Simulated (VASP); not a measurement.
## CoO with optB86b-vdW + U: from relaxation to properties

What structure does CoO take at this level, and what are its properties? The steps: magnetic order: ferromagnetic, magnetic order: antiferromagnetic, q = (0, 0, 1/2), magnetic order: antiferromagnetic, q = (1/2, 1/2, 1/2), magnetic order: antiferromagnetic, q = (1/2, 0, 0), the orders side by side, relaxing cell and atoms (optB86b-vdW + U), density, ELF and potential (optB86b-vdW + U), bands along the symmetry lines (optB86b-vdW + U), density of states (optB86b-vdW + U), volume scan with optB86b-vdW + U, fit for optB86b-vdW + U and field gradients at the nuclei (optB86b-vdW + U). The start is a cell from a database of measured crystal structures.

Method: optB86b-vdW, DFT+U (Co d 4 eV), spin-polarised from a ferromagnetic start (one magnetic atom a cell); plane waves and PAW (Co, O), in the first sound run; inputs show where later runs differ, in VASP 6.6.1.

**1. Set-up**

It takes space group I4/mmm (No. 139, tetragonal). The conventional cell has a = 3.016 Å, b = 3.016 Å, c = 4.214 Å, α = 90.00°, β = 90.00°, γ = 90.00°. Co has 6 O at 2.11 to 2.13 Å nearest. Nearest to O lie 6 Co at 2.11 to 2.13 Å. Farther neighbours and most contacts between anions are not listed.

Structure file:

```
Co O
1.0
    -1.50800    1.50800    2.10725
     1.50800   -1.50800    2.10725
     1.50800    1.50800   -2.10725
Co O
1 1
Direct
  0.00000 0.00000 0.00000
  0.50000 0.50000 0.00000
```

**2. Magnetic order: ferromagnetic**

The properties of a magnet depend on its order, so a few collinear patterns are compared first on the cell as listed, beginning with all moments parallel. optB86b-vdW pairs nonlocal correlation with a less repulsive exchange of B86b form. LUSE_VDW switches on a nonlocal correlation term for dispersion. A Hubbard U penalises fractional filling of the localised shell, which semilocal functionals favour.

INCAR

```
SYSTEM = CoO
PREC = Accurate
ENCUT = 520
EDIFF = 1E-06
NELM = 100
ISMEAR = 0
SIGMA = 0.05
LREAL = .FALSE.
ALGO = Normal
GGA = MK
AGGAC = 0
LUSE_VDW = .TRUE.
PARAM1 = 0.1234
PARAM2 = 1
LASPH = .TRUE.
NBANDS = 16
ISPIN = 2
MAGMOM = 2 0
LDAU = .TRUE.
LDAUTYPE = 2
LDAUL = 2 -1
LDAUU = 4 0
LDAUJ = 0 0
LDAUPRINT = 1
LMAXMIX = 4
LORBIT = 11
LWAVE = .FALSE.
LCHARG = .FALSE.
KPAR = 4
ISIF = 2
```

POSCAR

```
CoO
1.0
   -1.5080000000      1.5080000000      2.1072475377
    1.5080000000     -1.5080000000      2.1072475377
    1.5080000000      1.5080000000     -2.1072475377
Co O
1 1
Direct
    0.0000000000      0.0000000000      0.0000000000
    0.5000000000      0.5000000000      0.0000000000
```

KPOINTS

```
Automatic mesh
0
Gamma
10 10 10
0 0 0
```

Potentials, in the order of the species: Co and O (PBE family, release 64).

Started as:

```
mpirun -np 4 vasp_std
```

Output:

```text
[banner, memory and clock lines left out]
running    4 mpi-ranks, on    1 nodes
 distrk:  each k-point on    1 cores,    4 groups
 distr:  one band on    1 cores,    1 groups

 POSCAR found type information on POSCAR CoO
 POSCAR found :  2 types and       2 ions
|                                                                             |
|               ----> ADVICE to this user running VASP <----                  |
|                                                                             |
|     You have switched on vdW-DFT.                                           |
|     This routine was written and supplied by Jiri Klimes. We recommend      |
|     that you carefully read and cite the following publications:            |
|       J. Klimes, D.R. Bowler, A. Michelides                                 |
|          J. Phys.: Cond Matt. 22 022201 (2010)                              |
|       J. Klimes, D.R. Bowler, A. Michelides                                 |
|          Phys. Rev. B. 83, 195131 (2011)                                    |
|     and references therein.                                                 |
|                                                                             |

|                                                                             |
|               ----> ADVICE to this user running VASP <----                  |
|                                                                             |
|     You enforced a specific xc type in the INCAR file but a different       |
|     [... a line on the potential file left out ...]
|     I HOPE YOU KNOW WHAT YOU ARE DOING!                                     |
|                                                                             |

 LDA part: xc-table for (Slater+PW92), standard interpolation
 POSCAR, INCAR and KPOINTS ok, starting setup
 FFT: planning ... GRIDC
 FFT: planning ... GRID_SOFT
 FFT: planning ... GRID
 WAVECAR not read
 entering main loop
       N       E                     dE             d eps       ncg     rms          rms(c)
DAV:   1     0.790997161223E+02    0.79100E+02   -0.68664E+03  6688   0.110E+03
DAV:   2    -0.424692660417E+01   -0.83347E+02   -0.72173E+02  7376   0.229E+02
DAV:   3    -0.833053671148E+01   -0.40836E+01   -0.40423E+01  7792   0.564E+01
DAV:   4    -0.837264914717E+01   -0.42112E-01   -0.42102E-01  8424   0.547E+00
DAV:   5    -0.837366881148E+01   -0.10197E-02   -0.10196E-02  8088   0.837E-01    0.170E+01
DAV:   6    -0.712341684659E+01    0.12503E+01   -0.14144E+01  8544   0.678E+01    0.183E+01
DAV:   7    -0.701898943648E+01    0.10443E+00   -0.24452E+00  7688   0.347E+01    0.864E+00
DAV:   8    -0.723864239427E+01   -0.21965E+00   -0.76283E-01  7744   0.976E+00    0.503E+00
DAV:   9    -0.725760690691E+01   -0.18965E-01   -0.95182E-02  8832   0.711E+00    0.903E-01
DAV:  10    -0.727336293099E+01   -0.15756E-01   -0.31229E-02  8312   0.492E+00    0.363E-01
DAV:  11    -0.728192930129E+01   -0.85664E-02   -0.92938E-03  8672   0.194E+00    0.132E-01
DAV:  12    -0.728214569551E+01   -0.21639E-03   -0.65879E-04  8800   0.343E-01    0.779E-02
DAV:  13    -0.728237925055E+01   -0.23356E-03   -0.16004E-04  8136   0.273E-01    0.309E-02
DAV:  14    -0.728239078542E+01   -0.11535E-04   -0.33209E-05  8272   0.884E-02    0.729E-03
DAV:  15    -0.728239218622E+01   -0.14008E-05   -0.24152E-06  7008   0.174E-02    0.369E-03
DAV:  16    -0.728239208390E+01    0.10232E-06   -0.50217E-07  4144   0.779E-03
   1 F= -.72823921E+01 E0= -.72813377E+01  d E =-.210870E-02  mag=     3.0001
```

Wall time 44 s (4 MPI ranks of Intel Xeon Platinum 8175M at 2.50GHz (Skylake/Cascade Lake), shared host); peak memory 1.2 GiB.

Lines that name or quote the potential files are left out of all logs, and their timing lines are given in words.

OUTCAR, selected parts (step 2):

```text
ion  position               nearest neighbor table
   1  0.000  0.000  0.000-   2 2.11   2 2.11   2 2.13   2 2.13   2 2.13   2 2.13
   2  0.500  0.500  0.000-   1 2.11   1 2.11   1 2.13   1 2.13   1 2.13   1 2.13

  LATTYP: Found a body centered tetragonal cell.
 ALAT       =     3.0160000000
 C/A-ratio  =     1.3973790038

 Subroutine GETGRP returns: Found 16 space group operations
 (whereof 16 operations were pure point group operations)

The static configuration has the point symmetry D_4h.

 Found    102 irreducible k-points:

   k-points           NKPTS =    102   k-points in BZ     NKDIM =    102   number of bands    NBANDS=     16

   dimension x,y,z NGX =    24 NGY =   24 NGZ =   24
   dimension x,y,z NGXF=    48 NGYF=   48 NGZF=   48

   ENCUT  =  520.0 eV  38.22 Ry    6.18 a.u.   5.57  5.57  5.57*2*pi/ulx,y,z

   NELECT =      15.0000    total number of electrons

 k-points in reciprocal lattice and weights: Automatic mesh
   0.00000000  0.00000000  0.00000000       0.001
   0.10000000  0.00000000  0.00000000       0.008
   0.20000000  0.00000000  0.00000000       0.008
   0.30000000  0.00000000  0.00000000       0.008
   0.40000000  0.00000000  0.00000000       0.008
   0.50000000  0.00000000 -0.00000000       0.004
   0.10000000  0.10000000  0.00000000       0.008
   0.20000000  0.10000000  0.00000000       0.016
   0.30000000  0.10000000 -0.00000000       0.016
[...]
-0.40000000 -0.40000000  0.40000000       0.002
   0.50000000  0.50000000  0.50000000       0.001

atom =   1  type =  1  l = 2

 onsite density matrix

spin component  1

  1.0144  0.0000  0.0000  0.0000  0.0000
  0.0000  0.9720 -0.0000  0.0000  0.0000
  0.0000 -0.0000  1.0184 -0.0000 -0.0000
  0.0000  0.0000 -0.0000  0.9720  0.0000
  0.0000  0.0000 -0.0000  0.0000  0.9695

spin component  2

  0.1228 -0.0000  0.0000 -0.0000 -0.0000
 -0.0000  0.4948  0.0000 -0.0000  0.0000
  0.0000  0.0000  0.1480  0.0000  0.0000
 -0.0000 -0.0000  0.0000  0.4948  0.0000
 -0.0000  0.0000  0.0000  0.0000  0.9625

 occupancies and eigenvectors

  o =  0.1228  v =  0.0000  0.0000  0.0000  0.0000  0.0000  1.0000  0.0000 -0.0000  0.0000  0.0000      0.0000  0.0000  0.0000  0.0000  0.0000  0.0000  0.0000  0.0000  0.0000  0.0000
  o =  0.1480  v =  0.0000  0.0000  0.0000  0.0000  0.0000  0.0000 -0.0000  1.0000 -0.0000  0.0000      0.0000  0.0000  0.0000  0.0000  0.0000  0.0000  0.0000  0.0000  0.0000  0.0000
  o =  0.4948  v =  0.0000  0.0000  0.0000  0.0000  0.0000 -0.0000  0.9997  0.0000  0.0244 -0.0000      0.0000  0.0000  0.0000  0.0000  0.0000  0.0000  0.0000  0.0000  0.0000  0.0000
  o =  0.4948  v =  0.0000  0.0000  0.0000  0.0000  0.0000  0.0000  0.0244 -0.0000 -0.9997 -0.0000      0.0000  0.0000  0.0000  0.0000  0.0000  0.0000  0.0000  0.0000  0.0000  0.0000
  o =  0.9625  v =  0.0000  0.0000  0.0000  0.0000  0.0000  0.0000  0.0000  0.0000  0.0000 -1.0000      0.0000  0.0000  0.0000  0.0000  0.0000  0.0000  0.0000  0.0000  0.0000  0.0000
  o =  0.9695  v =  0.0000  0.0000 -0.0000  0.0000  1.0000  0.0000  0.0000  0.0000  0.0000  0.0000      0.0000  0.0000  0.0000  0.0000  0.0000  0.0000  0.0000  0.0000  0.0000  0.0000
  o =  0.9720  v =  0.0000 -0.5232 -0.0000 -0.8522  0.0000  0.0000  0.0000  0.0000  0.0000  0.0000      0.0000  0.0000  0.0000  0.0000  0.0000  0.0000  0.0000  0.0000  0.0000  0.0000
  o =  0.9720  v =  0.0000  0.8522  0.0000 -0.5232 -0.0000  0.0000  0.0000  0.0000  0.0000  0.0000      0.0000  0.0000  0.0000  0.0000  0.0000  0.0000  0.0000  0.0000  0.0000  0.0000
  o =  1.0144  v =  1.0000  0.0000  0.0000  0.0000  0.0000  0.0000  0.0000  0.0000  0.0000  0.0000      0.0000  0.0000  0.0000  0.0000  0.0000  0.0000  0.0000  0.0000  0.0000  0.0000
  o =  1.0184  v =  0.0000 -0.0000  1.0000 -0.0000  0.0000  0.0000  0.0000  0.0000  0.0000  0.0000      0.0000  0.0000  0.0000  0.0000  0.0000  0.0000  0.0000  0.0000  0.0000  0.0000

 average (electrostatic) potential at core
       1 -81.2168       2 -67.7704

 E-fermi :   7.6756

 spin component 1
 k-point     1 :       0.0000    0.0000    0.0000
  band No.  band energies     occupation
    ...
      5       2.6177      1.00000
      6       3.3409      1.00000
      7       4.8958      1.00000
      8       5.0459      1.00000
      9       5.0459      1.00000
     10       9.0781      0.00000
     11      24.8017      0.00000
     12      24.8017      0.00000
     13      24.9543      0.00000
     14      25.1918      0.00000
    ...

 k-point     2 :       0.1000    0.0000    0.0000
  band No.  band energies     occupation
    ...
      5       2.5602      1.00000
      6       3.2705      1.00000
      7       4.5539      1.00000
      8       5.2581      1.00000
      9       5.3589      1.00000
     10       9.7755      0.00000
     11      22.4389      0.00000
     12      24.6501      0.00000
     13      24.9154      0.00000
     14      26.8364      0.00000
    ...

 k-point     3 :       0.2000    0.0000    0.0000
  band No.  band energies     occupation
    ...
      5       2.7162      1.00000
      6       3.2014      1.00000
      7       4.1999      1.00000
      8       5.8725      1.00000
      9       5.9885      1.00000
     10      11.1227      0.00000
     11      20.1704      0.00000
     12      23.7838      0.00000
     13      24.0426      0.00000
     14      27.2708      0.00000
    ...

 k-point     4 :       0.3000    0.0000    0.0000
  band No.  band energies     occupation
    ...
      5       2.9223      1.00000
      6       3.3115      1.00000
      7       4.2675      1.00000
      8       6.4799      1.00000
      9       6.5981      1.00000
     10      12.3321      0.00000
     11      18.4538      0.00000
     12      22.5221      0.00000
     13      22.7649      0.00000
     14      27.3600      0.00000
    ...

 k-point     5 :       0.4000    0.0000    0.0000
  band No.  band energies     occupation
    ...
      5       3.0943      1.00000
      6       3.4568      1.00000
      7       4.4412      1.00000
      8       6.9093      1.00000
      9       7.0255      1.00000
     10      12.9702      0.00000
     11      17.5627      0.00000
     12      21.5772      0.00000
     13      21.8110      0.00000
     14      27.5511      0.00000
    ...

 k-point     6 :       0.5000    0.0000   -0.0000
  band No.  band energies     occupation
    ...
      5       3.1613      1.00000
      6       3.5189      1.00000
      7       4.5257      1.00000
      8       7.0643      1.00000
      9       7.1793      1.00000
     10      13.0948      0.00000
     11      17.3627      0.00000
     12      21.2353      0.00000
     13      21.4663      0.00000
     14      27.6954      0.00000
    ...

Total vdW correction in eV:      2.7669667

  Total       -0.2778143     -0.2778143     -1.1933978      0.0000000      0.0000000      0.0000000
  in kB      -23.2213241    -23.2213241    -99.7510791      0.0000000      0.0000000      0.0000000
  external PRESSURE =     -48.7312424 kB  Pullay stress =       0.0000000 kB

  energy-cutoff  :      520.00
  volume of cell :       19.17
      direct lattice vectors                 reciprocal lattice vectors
    -1.508000000  1.508000000  2.107247538     0.000000000  0.331564987  0.237276348
     1.508000000 -1.508000000  2.107247538     0.331564987  0.000000000  0.237276348
     1.508000000  1.508000000 -2.107247538     0.331564987  0.331564987  0.000000000

 POSITION                                       TOTAL-FORCE (eV/Angst)
 -----------------------------------------------------------------------------------
      0.00000      0.00000      0.00000        -0.000000      0.000000      0.000000
      0.00000      0.00000      2.10725         0.000000      0.000000      0.000000
 -----------------------------------------------------------------------------------
    total drift:                               -0.000000      0.000000     -0.000000

  FREE ENERGIE OF THE ION-ELECTRON SYSTEM (eV)
  ---------------------------------------------------
  free  energy   TOTEN  =        -7.2823920839 eV

  energy  without entropy=       -7.2802833839  energy(sigma->0) =       -7.28133773

Total vdW correction in eV:      2.7669238

 total charge
# of ion       s       p       d       tot
------------------------------------------
    1        0.302   0.371   7.144   7.817
    2        1.545   3.457   0.000   5.002
--------------------------------------------------
tot          1.848   3.828   7.144  12.819

 magnetization (x)
# of ion       s       p       d       tot
------------------------------------------
    1        0.019   0.017   2.722   2.757
    2        0.022   0.211   0.000   0.234
--------------------------------------------------
tot          0.041   0.228   2.722   2.990

[... 6 further parts left out ...]
```

The PAW data sets were made with PBE, which is usual practice but a small mismatch for other functionals. At this level the cell is under a tension of 4.9 GPa, so at these settings it is away from equilibrium.

This step gave:

| Item | Value |
| --- | --- |
| SCF cycles | 16 |
| electrons | 15 |
| bands | 16 |
| irreducible k-points | 102 |
| symmetry operations | 16 |
| free energy (TOTEN) | -7.282 eV |
| energy at zero smearing | -7.281 eV |
| Fermi energy | 7.676 eV |
| pressure | -4.873 GPa |
| moment of the cell, from the last line of the log | 3.000 μB |
| metallic | yes |

Spin moment in the PAW sphere by atom:

| atom | spin moment in the PAW sphere (μB) |
| --- | --- |
| Co1 | 2.76 |
| O2 | 0.23 |

The run ends ferromagnetic with a largest moment of 2.76 μB, and the mesh shows no gap.

(Continued in part 2 of 11.)

[Lines on the potential files, build, host, timing and source positions are cut from VASP's logs without a mark.]

[Logs are printed without paths, hosts, clocks, repeated set-up lines and the standing remarks that a program may print on its own settings, such as how far it seeks lower states.]

[Hosts, paths, dates, database ids (printed as entryN), source tags and the programs' standing remarks are cut or masked in the printed files.]

[A measured line is paired with the nearest computed mode of its activity, which favours agreement.]

[In band tables of VASP the shares of atoms and orbitals are scaled to a sum of 1 inside the atoms' spheres.]
